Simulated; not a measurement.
Input and command of a calculation (plane waves; scalar-relativistic PAW potentials unless the input names others):

```yaml
crystal:
  lattice:
    - [3.2360748311, 0.0, 0.0]
    - [-1.6180374156, 2.8025230122, 0.0]
    - [0.0, 0.0, 32.0]
  atoms:
    - { symbol: Mo, position: [0.0, 0.0, 0.5] }
    - { symbol: Se, position: [0.3333333333, 0.6666666667, 0.5542047445] }
    - { symbol: Se, position: [0.6666666667, 0.3333333333, 0.4457952555] }
  periodic: [true, true, false]
basis:
  ecutwfc: 500
kpoints:
  mp_grid: { grid: [18, 18, 1] }
hamiltonian:
  xc: r2scan
scf:
  occupations: { method: gaussian, width: 0.1 }
  max_iter: 60
output:
  forces: true
  eigenvalues: true
  stress: true
accuracy: 2.5
```

```bash
dft run input.yaml --threads 2 --pin off --max-ram 5120MiB --backend cpu --events-out ev --progress --plain --runs-dir out
```

Task: What is wrong with this input?

Result: The program refuses it, because of a value of the wrong type (accuracy: not typed → 2.5). Without that key it is accepted.

Abridged log:
```
Error: YAML parse error: error: line 24 column 1: unknown variant `2.5`, expected one of low, medium, high
  --> <input>:24:1
   |
22 |   eigenvalues: true
23 |   stress: true
24 | accuracy: 2.5
   | ^ unknown variant `2.5`, expected one of low, medium, high
```